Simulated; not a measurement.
System: ZnO (zinc blende type), 2 atoms in the cell.

```
CELL_PARAMETERS angstrom
0.00000 2.31000 2.31000
2.31000 0.00000 2.31000
2.31000 2.31000 0.00000
ATOMIC_POSITIONS crystal
Zn 0.00000 0.00000 0.00000
O 0.25000 0.25000 0.25000
```

Method: PBE, all-electron LAPW, point nucleus.

k-mesh 6×6×6 Γ-centred; Fermi–Dirac smearing of 0.02 eV; no spin polarisation.

(1) How large is the gap on this mesh, is it direct, and where do the band edges lie (fractions of the reciprocal vectors of this cell)?

(2) List the levels near the gap at (0.000, 0.000, 0.000), (0.000, 0.000, 0.333), (0.000, 0.167, -0.333), (0.000, 0.333, 0.333), (0.000, 0.333, -0.500), in eV from the top of the valence band (v1 is the highest filled band, c1 the lowest empty one).

Results:

(1) 0.65 eV, direct at (0.000, 0.000, 0.000).

(2) 
```csv
k,v4,v3,v2,v1,c1,c2,c3
"(0.000, 0.000, 0.000)",-4.42,0.00,0.00,0.00,0.65,13.25,13.25
"(0.000, 0.000, 0.333)",-4.39,-3.10,-0.56,-0.56,4.21,9.00,13.23
"(0.000, 0.167, -0.333)",-4.31,-3.50,-1.58,-0.76,5.64,8.54,11.07
"(0.000, 0.333, 0.333)",-4.32,-2.47,-1.51,-1.51,4.69,9.26,12.03
"(0.000, 0.333, -0.500)",-4.31,-3.33,-2.18,-1.74,5.82,8.66,10.96
```

This cubic structure is a model: it isn't the usual form of the substance at ambient conditions, and such phases are metastable or hypothetical. The k-mesh is modest, so these values aren't fully converged in k. Semilocal functionals give gaps that mostly lie well below measured ones.
